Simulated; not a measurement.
## Al2Ga3Sb5: rattling a relaxed structure

The cell was found from a structure generator's guess, not taken from experiment.

These are results of DFT PBE, scalar-relativistic, plane waves, PAW, not measurements. Plane waves to 420 eV, a k mesh through Γ of 12×12×12 on the computed 10-atom cell and Gaussian smearing (0.01 eV); no spin polarisation.

The cell below (10 atoms, space group I-4m2 (No. 119)) is relaxed within its symmetry.

```
Al Ga Sb
1.0
    -2.19912    2.19912   15.54231
     2.19912   -2.19912   15.54231
     2.19912    2.19912  -15.54231
Al Ga Sb
2 3 5
Direct
  0.60005 0.60005 0.00000
  0.39995 0.39995 0.00000
  0.00000 0.00000 0.00000
  0.20017 0.20017 0.00000
  0.79983 0.79983 0.00000
  0.54999 0.04999 0.50000
  0.15012 0.65012 0.50000
  0.75000 0.25000 0.50000
  0.34988 0.84988 0.50000
  0.95001 0.45001 0.50000
```

For the test it was strained at random (σ = 1.5 % a component), the atoms were moved at random (σ = 0.15 Å), and all was relaxed again on a coarse 6×6×6 mesh (in the run’s order of axes) with 0.20 eV smearing, with no symmetry imposed.

Spin–orbit coupling, which can matter for Sb, is left out.

Question: Is the structure stable against such a distortion?

Answer: It returns, within 1 meV/atom of the unmoved cell on that mesh and with the same symmetry when read at 0.1 Å. So it is stable against the distortions that fit this cell and that this random move excites. Modes that don't fit the cell aren't tested.

Wall times with 10 atoms in the input, where recorded: PBE single point, 18 s; PBE cell relaxation (2 runs), 7.9 to 8.9 min each. They ran on 4 threads of Arm Neoverse V1. Launch command: `dft run input.yaml --threads 4 --pin off --max-ram 8192MiB --backend cpu --events-out ev --progress --plain --runs-dir out`. Each time covers all that its run computed. The hosts were shared, and the program was a development build.
